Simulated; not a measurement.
## How far is this Ga₄As₃P from the hull?

Method: DFT PBE, scalar-relativistic, plane waves, PAW. Settings: cutoff 420 eV, Γ-centred meshes spaced at most about 0.3 Å⁻¹ (2π included), Gaussian smearing. No spin polarisation.

Energies over the elements count from the elements' standard structures at the same level, with no fitted energy shifts. The references include black phosphorus.

All energies are static (0 K, no zero-point motion). The reference forms of As and P are held partly by dispersion forces, which this level lacks.

The competitors are the elements and 5 reference phases of this chemical system (from databases or known types: AsP, Ga2AsP, Ga3As, GaAs, GaP), relaxed at the same level; other known phases may be missing.

The candidate was reached from: P and As ordered on zinc blende sites.

```
CELL_PARAMETERS angstrom
4.01910 0.00000 0.00000
0.00000 4.01917 5.68543
0.00000 -4.01917 5.68543
ATOMIC_POSITIONS crystal
Ga 0.00000 0.50765 0.99699
Ga 0.50000 0.99526 0.99526
Ga 0.50000 0.50026 0.50026
Ga 0.00000 0.99699 0.50765
P 0.00000 0.87499 0.87499
As 0.50000 0.37484 0.87521
As 0.00000 0.37478 0.37478
As 0.50000 0.87521 0.37484
```

Problem. Into what would it decompose?

Solution. Its formation energy is -0.365 eV/atom. The lowest competing mixture at this composition is this:

```json
{"phase": "GaAs", "space group": "F-43m (No. 216)", "source": "COD", "share of atoms": "0.7500", "ΔE_f (eV/atom)": "-0.352"}
{"phase": "GaP", "space group": "F-43m (No. 216)", "source": "Materials Project", "share of atoms": "0.2500", "ΔE_f (eV/atom)": "-0.432"}
```

The mixture lies at -0.372 eV/atom, and the candidate lies 7 meV/atom above it. The candidate matches no cell in the subsets of the Crystallography Open Database and the Materials Project at hand. Such a margin is small enough for a metastable phase. Whether it is a true minimum wasn't tested by phonons.
